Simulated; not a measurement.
PW (CsCl type), DFT, PBE, all-electron LAPW, scalar-relativistic, on 1 thread of Arm Neoverse V1 (shared host).

Command: `dft run input.yaml --threads 1 --pin off --max-ram 2048MiB --backend cpu --events-out ev --progress --plain --runs-dir out`

```yaml
crystal:
  lattice:
    - [2.9627611144, 0.0, 0.0]
    - [0.0, 2.9627611144, 0.0]
    - [0.0, 0.0, 2.9627611144]
  atoms:
    - { symbol: W, position: [0.0, 0.0, 0.0] }
    - { symbol: P, position: [0.5, 0.5, 0.5] }
kpoints:
  mp_grid: { grid: [13, 13, 13] }
  band_path:
    path:
      - [0.0, 0.0, 0.0]
      - [0.0, 0.5, 0.0]
      - [0.5, 0.5, 0.0]
      - [0.0, 0.0, 0.0]
      - [0.5, 0.5, 0.5]
      - [0.0, 0.5, 0.0]
      - [0.5, 0.5, 0.5]
      - [0.5, 0.5, 0.0]
    npoints: 8
scf:
  occupations: { method: fermi_dirac, width: 0.1 }
hamiltonian:
  xc: pbe
  pseudopotentials: { kind: all_electron, lapw: { basis_error: 0.001 } }
output:
  forces: true
  stress: true
  eigenvalues: true
  populations: true
  dos: { projected: true, de: 0.2, e_range: [-14, 8] }
```

Problem. How large is the problem that the program sets up?

Solution. 84 irreducible k-points, 251 plane waves at Γ, 31 bands.

Problem. About how long does it take?

Solution. 28 s of wall time for 9 SCF iterations. Times on shared machines scatter by tens of per cent.
